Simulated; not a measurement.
Theory: DFT PBE, scalar-relativistic, plane waves, PAW. All cells share a 420 eV cutoff and Γ-centred k meshes spaced at most about 0.3 Å⁻¹ (about 0.25 or finer for metals, 2π included). No spin polarisation.

These are static total energies at zero pressure.

Two relaxed structures of SiSn₄:

A.

```
Si Sn
1.0
     5.55663    0.00000    0.00000
     0.00000    3.88581    0.00000
    -0.41424    0.00000    6.14569
Si Sn
1 4
Direct
  0.50000 0.50000 0.50000
  0.75146 0.50000 0.12871
  0.19370 0.00000 0.30906
  0.80630 0.00000 0.69094
  0.24854 0.50000 0.87129
```

B.

```
Si Sn
1.0
     1.68376    0.97212   13.21063
    -1.68376    0.97212   13.21063
     0.00000   -1.94424   13.21063
Si Sn
1 4
Direct
  0.50000 0.50000 0.50000
  0.11019 0.11019 0.11019
  0.88981 0.88981 0.88981
  0.29824 0.29824 0.29824
  0.70176 0.70176 0.70176
```

Question: Which form is favoured at zero pressure, and by what margin per atom?

Answer: A is lower, by 61 meV/atom. A has space group P2/m (No. 10), 26.5 Å³/atom and no gap on its mesh; B has Si and Sn ordered on fcc sites, space group R-3m (No. 166), 25.9 Å³/atom and no gap. Counting Sn atoms around Si (those within 1.25 times the shortest such distance or 1.15 times the sum of covalent radii; the shortest distance is added where it is long for a bond), A has Si 6 and B has Si 6 from 3.0 Å. Even the lower one lies +0.19 eV/atom against the reference forms of the elements (uncorrected), so neither is stable at this level. In A, Si is surrounded by 6 Sn at 2.76–2.79 Å; Sn on its first site has 1 Si at 2.76 Å and 6 Sn at 3.12–3.35 Å; Sn on its second site has 2 Si at 2.79 Å and 5 Sn at 3.27–3.35 Å. In B, around Si lie 6 Sn at 2.96 Å and 6 Si at 3.37 Å; Sn on its first site is surrounded by 3 Si at 2.96 Å and 9 Sn at 3.37–3.55 Å; Sn on its second site has 12 Sn at 3.37–3.55 Å. Origin: A, invented, then shaken at random and relaxed again; B, invented. The lowest form computed isn't among them: it has space group I4/mmm (No. 139), 26.2 Å³/atom and lies 4 meV/atom below the best shown.

Cells relaxed within their symmetry can be saddle points. Some candidate types were left out of the draw beforehand, so a known form may be missing.

The preference for A probably reflects how each structure accommodates the small Si atom. In B, Si occupies sites in a close-packed lattice whose spacing is set largely by Sn. This leaves its Si neighbours at 3.37 Å, far beyond a normal Si–Si bond, and its Sn neighbours at 2.96 Å. A instead lets Sn close in to 2.76–2.79 Å, still long for a two-centre bond but with better overlap. B is slightly denser yet higher in energy, so tighter packing alone doesn't compensate for the poorer bonding around Si.

The positive formation energy fits the well-known reluctance of Si and Sn to mix. Both are group 14 elements with similar electronegativities, so little charge transfer is available to offset the size mismatch and the loss of Si's strong tetrahedral bonds. The long contacts and absence of a gap suggest delocalised, metallic bonding in both forms. The preference for A over B is clear at this level, but the 4 meV/atom separating A from the tetragonal form is small enough for vibrational contributions to reverse that order.
